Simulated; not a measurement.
Method: DFT PBE, scalar-relativistic, plane waves, PAW. All cells share a 420 eV cutoff and Γ-centred k meshes spaced at most about 0.3 Å⁻¹ (about 0.25 or finer for metals, 2π included). No spin polarisation.

These are static total energies at zero pressure.

Question: Which of these relaxed structures of GaS5 is the lowest in energy?
A.

```
Ga S
1.0
     5.97378    0.00000    0.00000
    -2.98689    5.17345    0.00000
     0.00000    0.00000    3.43628
Ga S
1 5
Direct
  0.00000 0.00000 0.50000
  0.00000 0.33352 0.00000
  0.66648 0.66648 0.00000
  0.33352 0.00000 0.00000
  0.66667 0.33333 0.50000
  0.33333 0.66667 0.50000
```

B.

```
Ga S
1.0
     4.96056    0.00000    0.00000
     0.00000    4.96056    0.00000
     0.00000    0.00000    4.87521
Ga S
1 5
Direct
  0.00000 0.00000 0.00000
  0.00000 0.50000 0.50000
  0.50000 0.00000 0.50000
  0.00000 0.50000 0.00000
  0.50000 0.00000 0.00000
  0.00000 0.00000 0.50000
```

C.

```
Ga S
1.0
    -3.13784    3.13784    3.38269
     3.13784   -3.13784    3.38269
     3.13784    3.13784   -3.38269
Ga S
1 5
Direct
  0.00000 0.00000 0.00000
  0.61066 0.87771 0.48838
  0.50000 0.50000 0.00000
  0.38934 0.12229 0.51162
  0.87771 0.38934 0.26705
  0.12229 0.61066 0.73295
```

D.

```
Ga S
1.0
     5.89673    0.00000    0.00000
     0.00000    5.89673    0.00000
     0.00000    0.00000    6.81869
Ga S
1 5
Direct
  0.50000 0.50000 0.28708
  0.16816 0.50000 0.54629
  0.83184 0.50000 0.54629
  0.50000 0.16816 0.54629
  0.50000 0.83184 0.54629
  0.50000 0.50000 0.97948
```

Answer: B. The next of these, C, lies 73 meV/atom higher. Forms: B P4/mmm; C I4/m; D P4mm; A P-62m. Counting S atoms around Ga (those within 1.25 times the shortest such distance or 1.15 times the sum of covalent radii, 1.27 where that leaves under three; a plus sign parts nearer from farther groups): B has Ga 6; C has Ga 4; D has Ga 1+4; A has Ga 6. C holds S–S pairs (shortest 2.07 Å); D holds S–S pairs (shortest 1.98 Å) (bonds between like non-metal atoms; other contacts aren't counted). All come from invented guesses. Even the lowest of the cells shown lies +0.21 eV/atom against the elements.

No dispersion correction is applied, so the spacing and binding between layers, chains or molecules are poorly described (I4/m, P4mm), and this can change margins and order among such cells. In P4/mmm, I4/m, P4mm, P-62m an odd number of electrons in the primitive cell allows no gap without spin; a larger cell or a magnetic state could open one. Cells relaxed within their symmetry can be saddle points. Some types were kept out of the candidates beforehand, so the set may lack a known form.
